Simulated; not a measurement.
```yaml
crystal:
  lattice:
    - [0.00000, 2.68938, 2.68938]
    - [2.68938, 0.00000, 2.68938]
    - [2.68938, 2.68938, 0.00000]
  atoms:
    - { symbol: Ca, position: [0.00000, 0.00000, 0.00000] }
    - { symbol: S, position: [0.50000, 0.50000, 0.50000] }
```

PBE, hard PAW set made for 700 eV, wave cutoff 700 eV, 4×4×4 mesh, fixed fractional positions. The pressure is 15.1 GPa and the gap on the mesh 1.86 eV.

(1) The cell is scaled evenly to 1.128 times its volume. What pressure and gap follow, and what mean bulk modulus do the two pressures imply?

## Answers

(1) 4.0 GPa, gap 2.23 eV; B = −ΔP/Δln V ≈ 92 GPa over this range.

The cell is a model at fixed atoms and needn't be the relaxed known crystal. The mesh is coarse, so these values aren't converged.
